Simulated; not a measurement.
Run on diamond C (111), 6 layers: DFT, PBE, all-electron LAPW, scalar-relativistic.

The slab is cut from a bulk crystal relaxed on PAW files (its atoms may have been relaxed since), whose type needn't be the stable one.

Command: `dft run input.yaml --threads 2 --pin off --max-ram 4096MiB --backend cpu --events-out ev --progress --plain --runs-dir out` It took 30 s on 2 threads of Intel(R) Xeon(R) Platinum 8488C (Sapphire Rapids), with other jobs on the host, peak memory 0.55 GiB.

```yaml
crystal:
  lattice:
    - [2.5255274272, 0.0, 0.0]
    - [-1.2627637136, 2.1871709099, 0.0]
    - [0.0, 0.0, 20.6397]
  atoms:
    - { symbol: C, position: [0.0, 0.0, 0.3876027717] }
    - { symbol: C, position: [0.333333334, 0.666666666, 0.4125799331] }
    - { symbol: C, position: [0.333333334, 0.666666666, 0.4875114187] }
    - { symbol: C, position: [0.666666667, 0.333333333, 0.5124885807] }
    - { symbol: C, position: [0.666666667, 0.333333333, 0.5874200663] }
    - { symbol: C, position: [0.0, 0.0, 0.6123972283] }
kpoints:
  mp_grid: { grid: [14, 14, 1] }
scf:
  occupations: { method: fermi_dirac, width: 0.02 }
hamiltonian:
  xc: pbe
  pseudopotentials: { kind: all_electron, lapw: { basis_error: 0.001 } }
output:
  forces: true
  stress: true
  eigenvalues: true
  populations: true
  dos: { projected: true, de: 0.2, e_range: [-14, 8] }
efield:
  axis: 3
  amplitude: 0
  dipole_correction: true
```

Output:

```
C: projections on atomic orbitals take those of the free atom 1s2 2s2 2p2, of charge +0.00 (hamiltonian.pseudopotentials.projection_atoms)
LAPW: plane waves up to 10.843 Å⁻¹, error target 1.0e-3 eV per atom; small_component_spin mean_spin; C in spheres of 0.773 Å, 6 of its electrons in bands, Dirac shells [] (how accurate: hamiltonian.pseudopotentials.lapw.basis_error, Limitations)
Engine: dft
Pseudopotentials: kind: all_electron
Pseudopotential: C, LAPW, valence charge 6, lapw/all_electron/scalar/gaussian/C, Koelling and Harmon's equation, gaussian nucleus
Functional definition: PBE
  parameter kappa = 0.804
  parameter beta = 0.06672455060314922
  exchange = pbe_x(kappa = kappa, mu = beta*pi^2/3)
  correlation = pbe_c(beta = beta)
Crystal: 6 atoms, lattice volume = 114.009 Å³
Basis set: ecut = 447.93504614028757 eV, 2525 PW (Γ), exchange–correlation at level 2
Bands: 24, of which v1, the nominal top of the filled ones, is band 18 counted from 1 (17 counted from 0)
Symmetry: 6 space group operations
k-points: 24 of 196 (time reversal used)
Non-local potential: C, projectors of the file, none
Initial density: superposition of atomic densities (neutral atoms: chi_scale 0, normalization atom)
Initial wavefunctions: plane waves of lowest kinetic energy (no species holds an atomic orbital)
Functional: x = pbe(κ = 0.804, μ = 0.2195149727645171), c = pbe(β = 0.06672455060314922)
iter 1 solved again at ethr=1.15e-2 eV; its pass at ethr=1.00e-1 eV (dr2=4.15e0 eV) is discarded
SCF iter   1: F=—  HF=-6217.538390 eV  |F-HF|=—  |Δ(HF+E_count)|=         —  Δρ=6.74e-2  dr2=4.16e0  ethr=1.15e-2  p=-0.000 e·Å  D=-1.28e-14 V/Å  ΔV_dip=0.00 eV  dr2_dipole=2.15e-13  V_vac-E_F(+/−)=8.32/8.32 eV  ⟨swp⟩=4.2  Hψ=4177  notcnv=0
efield: sawtooth ramp at fractional position 0.9500 (placed from the atoms, in the widest stretch of the axis that holds none; the zero of the levels goes with the place), width 0.1000; the density the first Hamiltonian is built on has a dipole p = 0.000 e·Å; the dipole correction subtracts the counter field D = 2.70e-14 V/Å, which shifts the + side's vacuum level by -0.00 eV against the − side's; the planar-averaged density in the ramp window peaks in size at 4.0e-7 e/Å³
preconditioner: auto → LDOS  [insulator: Δε(μ)=0.050 eV  Ē_g=15.561 eV  σ=0.020 eV  W_gap=0.56  n_scr=14 (ndim 8)  ℏωp=17.0 eV  f_vac=0.617  D(μ)=1.62/eV (n_scr^D=10)  ε∞_Penn≈2.2  β→1.0]
iter 2 solved again at ethr=3.49e-4 eV; its pass at ethr=1.15e-2 eV (dr2=1.26e-1 eV) is discarded
SCF iter   2: F=—  HF=-6215.860934 eV  |F-HF|=—  |Δ(HF+E_count)|=    1.68e0  Δρ=1.28e-2  dr2=1.26e-1  ethr=3.49e-4  p=-0.000 e·Å  D=-5.77e-8 V/Å  ΔV_dip=0.00 eV  dr2_dipole=3.05e-11  V_vac-E_F(+/−)=6.46/6.46 eV  ⟨swp⟩=3.7  Hψ=3217  notcnv=0  defer=3
SCF iter   3: F=—  HF=-6215.871447 eV  |F-HF|=—  |Δ(HF+E_count)|=         —  Δρ=3.18e-3  dr2=1.42e-2  ethr=3.49e-4  p=0.000 e·Å  D=2.11e-7 V/Å  ΔV_dip=-0.00 eV  dr2_dipole=3.58e-10  V_vac-E_F(+/−)=6.22/6.22 eV  ⟨swp⟩=4.4  Hψ=1917  notcnv=0
the basis was enlarged: its passes take 199.6 KiB over the memory plan, 2 of 2 planned eigensolver slots
SCF iter   4: F=—  HF=-6215.870504 eV  |F-HF|=—  |Δ(HF+E_count)|=   9.43e-4  Δρ=1.37e-3  dr2=2.01e-3  ethr=3.94e-5  p=-0.000 e·Å  D=-5.36e-7 V/Å  ΔV_dip=0.00 eV  dr2_dipole=5.08e-9  V_vac-E_F(+/−)=6.04/6.04 eV  ⟨swp⟩=4.3  Hψ=1880  notcnv=0  defer=2
SCF iter   5: F=—  HF=-6215.870334 eV  |F-HF|=—  |Δ(HF+E_count)|=   1.71e-4  Δρ=6.10e-4  dr2=2.82e-4  ethr=5.59e-6  p=0.000 e·Å  D=2.49e-6 V/Å  ΔV_dip=-0.00 eV  dr2_dipole=1.08e-7  V_vac-E_F(+/−)=5.95/5.95 eV  ⟨swp⟩=3.4  Hψ=1762  notcnv=0  defer=1
SCF iter   6: F=—  HF=-6215.870272 eV  |F-HF|=—  |Δ(HF+E_count)|=   6.20e-5  Δρ=9.11e-5  dr2=1.04e-5  ethr=7.82e-7  p=-0.000 e·Å  D=-6.25e-6 V/Å  ΔV_dip=0.00 eV  dr2_dipole=6.08e-7  V_vac-E_F(+/−)=5.93/5.93 eV  ⟨swp⟩=3.1  Hψ=1685  notcnv=0
SCF iter   7: F=—  HF=-6215.870277 eV  |F-HF|=—  |Δ(HF+E_count)|=   5.77e-6  Δρ=4.65e-5  dr2=2.77e-5  ethr=2.88e-8  p=0.000 e·Å  D=2.63e-5 V/Å  ΔV_dip=-0.00 eV  dr2_dipole=1.09e-5  V_vac-E_F(+/−)=5.93/5.93 eV  ⟨swp⟩=3.0  Hψ=1437  notcnv=0
SCF iter   8: F=—  HF=-6215.870278 eV  |F-HF|=—  |Δ(HF+E_count)|=   7.35e-8  Δρ=9.54e-6  dr2=5.79e-7  ethr=2.88e-8  p=-0.000 e·Å  D=-3.73e-6 V/Å  ΔV_dip=0.00 eV  dr2_dipole=2.15e-7  V_vac-E_F(+/−)=5.93/5.93 eV  ⟨swp⟩=2.1  Hψ=1288  notcnv=0
SCF iter   9: F=-6215.870278 eV  HF=-6215.870278 eV  |F-HF|=1.37e-8  |Δ(HF+E_count)|=   1.11e-7  Δρ=1.98e-6  dr2=1.99e-8  ethr=1.61e-9  p=-0.000 e·Å  D=-5.54e-7 V/Å  ΔV_dip=0.00 eV  dr2_dipole=6.13e-9  V_vac-E_F(+/−)=5.93/5.93 eV  ⟨swp⟩=2.2  Hψ=1292  notcnv=0
SCF 1 converged in 9 iterations: F = -6215.870278 eV  dr2 = 1.99e-8
SCF converged after 9 iterations
Free energy (F): -6215.870278 eV
Harris-Foulkes:  -6215.870278 eV  (|F-HF|=1.37e-8)
Internal energy: -6215.868474 eV  (E = F + TS)
E sigma→0 (E₀):  -6215.869376 eV
Entropy (-TS):   -0.001804 eV (-0.301 meV/atom)
Fermi energy:    -0.049689 eV
Dipole field:    D = -0.000001 V/Å  (p = -0.000000 e·Å, saw-weighted, corrected)
Work function:   Φ+ = 5.9293 eV   Φ− = 5.9293 eV
Levels:          The Fermi level and band energies are counted from a zero that moves with the ramp; work functions are not
--- Per-component energies (eV) ---
  E_band       = -3400.110886
  E_kinetic    = 6189.159390
  E_xc         = -880.515779
  E_efield     = 0.000000  (sawtooth field / dipole correction)
  E_electrostatic = -11524.512085  (all electrons and nuclei)
  E_smearing   = -0.001804  (= −TS)
  E_closure    = 0.000000  (closes the sum)
  E_atoms      = -6165.796942  (free atoms, spherical and without spin; not in F)
  Σ components = -6215.870278   (vs F -6215.870278, Δ=0.00e0)
  Basis errors (estimates in eV, not in F): energy 6.6e-4 per atom: plane waves 6.2e-4 (4.0e-4 summed), levels above the bands 5.8e-159, relativity 1.3e-8, radial functions 4.3e-5, core shells 0.0e0; eigenvalues (radial functions only) 1.4e-6; not estimated: angular momenta, meshes, grids; target (lapw.basis_error) 1.0e-3; muffin-tin radii C 0.773 Å
--- Forces (eV/Å), atoms counted from 1 ---
  atom   1  C      0.00000000    -0.00000000     3.73067357
  atom   2  C     -0.00000000     0.00000000    -4.95802353
  atom   3  C      0.00000000    -0.00000000     1.80719170
  atom   4  C     -0.00000000     0.00000000    -1.80716099
  atom   5  C      0.00000000    -0.00000000     4.95807357
  atom   6  C     -0.00000000     0.00000000    -3.73034018
  max |Σ_I F_I| component: 4.14e-4 eV/Å
--- Stress (GPa, compression-positive) ---
       -2.839518       0.000000       0.000000
       -0.000000      -2.839518       0.000000
        0.000000       0.000000      -0.490401
  P = ⅓ Tr σ = -2.0565 GPa (-20.565 kbar)
--- Band table (eV; the first three rows and the last of 24) ---
  k-point 0: bands = ["-266.6517", "-266.6431", "-266.1247", "-266.1246", "-265.7360", "-265.7360", "-21.2423", "-19.0637", "-16.7079", "-11.2484", "-6.6775", "-2.8715", "-2.8715", "-1.3313", "-1.3313", "-1.2963", "-0.4967", "-0.4967", "1.0183", "5.4899", "5.5398", "6.1043", "6.1043", "6.5625"]
  k-point 1: bands = ["-266.6516", "-266.6432", "-266.1246", "-266.1246", "-265.7360", "-265.7360", "-21.1181", "-18.9419", "-16.5929", "-11.1424", "-6.5965", "-3.5020", "-3.1418", "-1.9552", "-1.5558", "-1.3494", "-0.8499", "-0.6946", "1.0235", "5.6286", "5.6573", "6.1506", "6.3704", "6.7579"]
  k-point 2: bands = ["-266.6513", "-266.6434", "-266.1246", "-266.1246", "-265.7360", "-265.7360", "-20.7464", "-18.5775", "-16.2491", "-10.8344", "-6.3796", "-5.0387", "-3.7869", "-3.4066", "-2.4091", "-2.1262", "-1.2100", "-0.8330", "0.8873", "5.7415", "6.1226", "6.3188", "7.0816", "7.1567"]
  k-point 23: bands = ["-266.6477", "-266.6470", "-266.1246", "-266.1246", "-265.7360", "-265.7360", "-14.7169", "-14.1614", "-12.1045", "-11.8845", "-11.2754", "-10.6845", "-8.8352", "-8.4138", "-7.6998", "-5.8353", "-5.3057", "-0.4502", "0.2368", "7.1976", "7.8879", "8.5242", "10.0667", "11.0633"]
--- Löwdin populations: 6 sites ---
  site symbol       q [e]
     0      C      5.9675
     1      C      5.9861
     2      C      5.9682
     3      C      5.9682
     4      C      5.9861
     5      C      5.9675
  spilling = 0.004341 (of n_electrons = 36.000000)
```

populations.tsv:

```
# site	symbol	l	j	q
# orbitals = lowdin
# n_electrons = 36.000000
# spilling = 0.004341
# projection_atom_C: 1s2 2s2 2p2
0	C	0_1S	-	1.992767
0	C	0_2S	-	1.090741
0	C	1_2P	-	2.884019
1	C	0_1S	-	1.990844
1	C	0_2S	-	0.960119
1	C	1_2P	-	3.035183
2	C	0_1S	-	1.991002
2	C	0_2S	-	0.973467
2	C	1_2P	-	3.003742
3	C	0_1S	-	1.991002
3	C	0_2S	-	0.973467
3	C	1_2P	-	3.003739
4	C	0_1S	-	1.990844
4	C	0_2S	-	0.960119
4	C	1_2P	-	3.035181
5	C	0_1S	-	1.992767
5	C	0_2S	-	1.090737
5	C	1_2P	-	2.883992
```

Next run (atoms relaxed), as changes to the input before:

```diff
   atoms:
-    - { symbol: C, position: [0.0, 0.0, 0.3876027717] }
-    - { symbol: C, position: [0.333333334, 0.666666666, 0.4125799331] }
-    - { symbol: C, position: [0.333333334, 0.666666666, 0.4875114187] }
-    - { symbol: C, position: [0.666666667, 0.333333333, 0.5124885807] }
-    - { symbol: C, position: [0.666666667, 0.333333333, 0.5874200663] }
-    - { symbol: C, position: [0.0, 0.0, 0.6123972283] }
+    - { symbol: C, position: [0.0, 0.0, 0.2869706337] }
+    - { symbol: C, position: [0.3333333333, 0.6666666667, 0.2869716029] }
+    - { symbol: C, position: [0.3333333333, 0.6666666667, 0.4999927232] }
+    - { symbol: C, position: [0.6666666667, 0.3333333333, 0.4999903805] }
+    - { symbol: C, position: [0.6666666667, 0.3333333333, 0.7130368576] }
+    - { symbol: C, position: [0.0, 0.0, 0.7130378009] }
 kpoints:
   eigenvalues: true
-  populations: true
-  dos: { projected: true, de: 0.2, e_range: [-14, 8] }
+relax:
+  f_tol: 0.01
+  max_steps: 12
 efield:
```

Results part of the output:

```
SCF converged after 2 iterations
Free energy (F): -6220.997657 eV
Harris-Foulkes:  -6220.997657 eV  (|F-HF|=3.64e-10)
Internal energy: -6220.997657 eV  (E = F + TS)
E sigma→0 (E₀):  -6220.997657 eV
Fermi energy:    0.975663 eV
Dipole field:    D = -0.000000 V/Å  (p = -0.000000 e·Å, saw-weighted, corrected)
Work function:   Φ+ = 4.4463 eV   Φ− = 4.4463 eV
Levels:          The Fermi level and band energies are counted from a zero that moves with the ramp; work functions are not
--- Per-component energies (eV) ---
  E_band       = -3373.148436
  E_kinetic    = 6181.058236
  E_xc         = -878.146022
  E_efield     = 0.000000  (sawtooth field / dipole correction)
  E_electrostatic = -11523.909871  (all electrons and nuclei)
  E_smearing   = -0.000000  (= −TS)
  E_closure    = 0.000000  (closes the sum)
  E_atoms      = -6165.796942  (free atoms, spherical and without spin; not in F)
  Σ components = -6220.997657   (vs F -6220.997657, Δ=0.00e0)
  Basis errors (estimates in eV, not in F): energy 6.4e-4 per atom: plane waves 6.1e-4 (4.0e-4 summed), levels above the bands 7.5e-158, relativity 1.4e-8, radial functions 3.2e-5, core shells 0.0e0; eigenvalues (radial functions only) 9.2e-7; not estimated: angular momenta, meshes, grids; target (lapw.basis_error) 1.0e-3; muffin-tin radii C 0.707 Å
--- Forces (eV/Å), atoms counted from 1 ---
  atom   1  C     -0.00000000    -0.00000000    -0.00000809
  atom   2  C      0.00000000     0.00000000    -0.00012626
  atom   3  C      0.00000000    -0.00000000    -0.00136065
  atom   4  C      0.00000000     0.00000000     0.00136806
  atom   5  C     -0.00000000    -0.00000000     0.00011442
  atom   6  C     -0.00000000     0.00000000     0.00001341
  max |Σ_I F_I| component: 8.89e-7 eV/Å
--- Stress (GPa, compression-positive) ---
      -12.913260       0.000000       0.000000
        0.000000     -12.913260       0.000000
        0.000000       0.000000      -0.001571
  P = ⅓ Tr σ = -8.6094 GPa (-86.094 kbar)
--- Band table (eV; the first three rows and the last of 24) ---
  k-point 0: bands = ["-265.2994", "-265.2993", "-265.2993", "-265.2807", "-265.2805", "-265.2805", "-17.9868", "-17.9770", "-17.9673", "-6.3137", "-6.1718", "-6.0244", "-2.0974", "-2.0974", "-2.0971", "-2.0971", "-2.0968", "-2.0968", "4.3062", "4.7713", "5.1796", "6.4513", "6.8943", "8.8305"]
  k-point 1: bands = ["-265.2992", "-265.2991", "-265.2991", "-265.2809", "-265.2807", "-265.2807", "-17.8713", "-17.8616", "-17.8520", "-6.1770", "-6.0361", "-5.8897", "-2.5703", "-2.5697", "-2.5692", "-2.3318", "-2.3313", "-2.3309", "4.4595", "4.9255", "5.3335", "6.5978", "7.0484", "8.8695"]
  k-point 2: bands = ["-265.2986", "-265.2985", "-265.2985", "-265.2815", "-265.2813", "-265.2813", "-17.5258", "-17.5164", "-17.5071", "-5.7695", "-5.6315", "-5.4883", "-3.8022", "-3.8010", "-3.7998", "-2.9152", "-2.9145", "-2.9138", "4.9193", "5.3875", "5.7947", "7.0346", "7.5092", "8.8073"]
  k-point 23: bands = ["-265.2908", "-265.2908", "-265.2907", "-265.2893", "-265.2890", "-265.2890", "-11.8500", "-11.8472", "-11.8446", "-11.1452", "-11.1450", "-11.1450", "-8.8339", "-8.8321", "-8.8304", "0.3543", "0.3933", "0.4335", "1.5241", "1.5429", "1.5576", "11.4267", "11.5346", "11.5375"]
--- Relaxed structure (2 steps of the walk, 2 accepted, 0 SCFs on fresh bases) ---
  F+E_penalty+E_count = -6220.99765692 eV   max|allowed force component| = 1.368e-3 eV/Å
  atoms:
    - { symbol: C, position: [0.0, 0.0, 0.2869706337] }
    - { symbol: C, position: [0.3333333333333333, 0.6666666666666666, 0.28697160290000007] }
    - { symbol: C, position: [0.3333333333333333, 0.6666666666666666, 0.49999272320000004] }
    - { symbol: C, position: [0.6666666666666666, 0.3333333333333333, 0.4999903805] }
    - { symbol: C, position: [0.6666666666666666, 0.3333333333333333, 0.7130368576] }
    - { symbol: C, position: [0.0, 0.0, 0.7130378009000001] }
```

Real surfaces of this kind reconstruct, which a 1×1 cell forbids.
